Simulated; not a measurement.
Level of theory: DFT PBE+D3(BJ), scalar-relativistic, plane waves, PAW. All cells share a 420 eV cutoff and Γ-centred k meshes spaced at most about 0.3 Å⁻¹ (about 0.25 or finer for metals, 2π included). No spin polarisation.

Each guess is relaxed in cell and atoms at zero pressure, on a coarse mesh first where it starts far from rest and then on a converged one. The steps can't lower the symmetry of the start, but it can rise. Energies are static (0 K, no zero-point motion).

Two unrelaxed guesses for PF2:

Guess 1.

```
CELL_PARAMETERS angstrom
3.92535 0.00000 0.00000
-1.96268 3.39946 0.00000
0.00000 0.00000 2.83095
ATOMIC_POSITIONS crystal
P 0.00000 0.00000 0.00000
F 0.33333 0.66667 0.50000
F 0.66667 0.33333 0.50000
```

Guess 2.

```
CELL_PARAMETERS angstrom
0.00000 2.80838 2.80838
2.80838 0.00000 2.80838
2.80838 2.80838 0.00000
ATOMIC_POSITIONS crystal
P 0.00000 0.00000 0.00000
F 0.25000 0.25000 0.25000
F 0.75000 0.75000 0.75000
```

Problem. Which guess leads to the lower structure, and by how much?

Solution. Guess 2 ends lower, by 252 meV/atom. Guess 1: P6/mmm at 12.6 Å³/atom → P6/mmm at 10.5 Å³/atom; Guess 2: Fm-3m at 14.8 Å³/atom → Fm-3m (fluorite type) at 12.8 Å³/atom. Counting F atoms around P (those within 1.25 times the shortest such distance or 1.15 times the sum of covalent radii; the shortest distance is added where it is long for a bond), the end of guess 1 has P 12 from 2.5 Å and the end of guess 2 has P 8 from 2.3 Å. The end of guess 1 holds P–P chains (shortest 2.41 Å); in the end of guess 2 the shortest P–P distance is 3.78 Å. End of guess 1. Conventional cell: a = 3.878 Å, c = 2.413 Å. P has 2 P at 2.41 Å and 12 F at 2.54 Å; F is surrounded by 3 F at 2.24 Å, 2 F at 2.41 Å and 6 P at 2.54 Å (long contacts). End of guess 2. Conventional cell: a = 5.352 Å. P is surrounded by 8 F at 2.32 Å (long contacts); around F lie 4 P at 2.32 Å and 6 F at 2.68 Å (long contacts).

Ends held by symmetry can be saddle points. Neither end is the lowest form computed: that has space group P6/mmm (No. 191) and lies 0.36 eV/atom below the better end. In Fm-3m, P6/mmm an odd number of electrons in the primitive cell allows no gap without spin; a larger cell or a magnetic state could open one. A magnetic state wasn't ruled out in cells without spin, among them Fm-3m, P6/mmm. Some types were kept out of the candidates beforehand, so the set may lack a known form.
